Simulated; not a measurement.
The calculation used DFT PBE, scalar-relativistic, plane waves, PAW. Settings: cutoff 420 eV, Γ-centred meshes spaced at most about 0.3 Å⁻¹, and about 0.25 Å⁻¹ or finer for metals (2π included), Gaussian smearing. No spin polarisation.

These are static total energies at zero pressure.

Two relaxed structures of IrC₃:

1.

```
Ir C
1.0
    -1.75637    1.75637    2.83446
     1.75637   -1.75637    2.83446
     1.75637    1.75637   -2.83446
Ir C
1 3
Direct
  0.00000 0.00000 0.00000
  0.50000 0.50000 0.00000
  0.25000 0.75000 0.50000
  0.75000 0.25000 0.50000
```

2.

```
Ir C
1.0
     3.94493    0.00000    0.00000
     0.00000    3.94493    0.00000
     0.00000    0.00000    3.94493
Ir C
1 3
Direct
  0.00000 0.00000 0.00000
  0.50000 0.00000 0.00000
  0.00000 0.50000 0.00000
  0.00000 0.00000 0.50000
```

Question: Which would you expect to be lower, and how large is the difference?

Answer: Cell 2 is lower, by 0.31 eV/atom. Cell 1 has Ir and C ordered on fcc sites, space group I4/mmm (No. 139), 8.7 Å³/atom and no gap on its mesh; cell 2 has the ReO3 type, space group Pm-3m (No. 221), 15.3 Å³/atom and no gap. Counting C atoms around Ir (those within 1.25 times the shortest such distance or 1.15 times the sum of covalent radii; a plus sign parts nearer from farther groups), cell 1 has Ir 8+4 and cell 2 has Ir 6. The lower one is the more open, so pressure narrows the difference. Even the lower one lies +2.63 eV/atom against the reference forms of the elements (uncorrected), so neither is stable at this level. In cell 1, around Ir lie 8 C at 2.26 Å, 4 C at 2.48 Å and 2 C at 2.83 Å; C on a site of symmetry 4/mmm is surrounded by 8 C at 2.26 Å, 4 Ir at 2.48 Å and 2 Ir at 2.83 Å; C on a site of symmetry -4m2 has 4 C at 2.26 Å, 4 Ir at 2.26 Å, 4 C at 2.48 Å and 2 C at 2.83 Å. In cell 2, around Ir lie 6 C at 1.97 Å; around C lie 2 Ir at 1.97 Å. Both come from invented guesses. The lowest form computed isn't among them: it has space group Im-3m (No. 229), 8.9 Å³/atom and lies 0.34 eV/atom below the best shown.

Spin–orbit coupling, which can matter for Ir, is left out. Cells relaxed within their symmetry can be saddle points. Some candidate types were left out of the draw beforehand, so a known form may be missing.
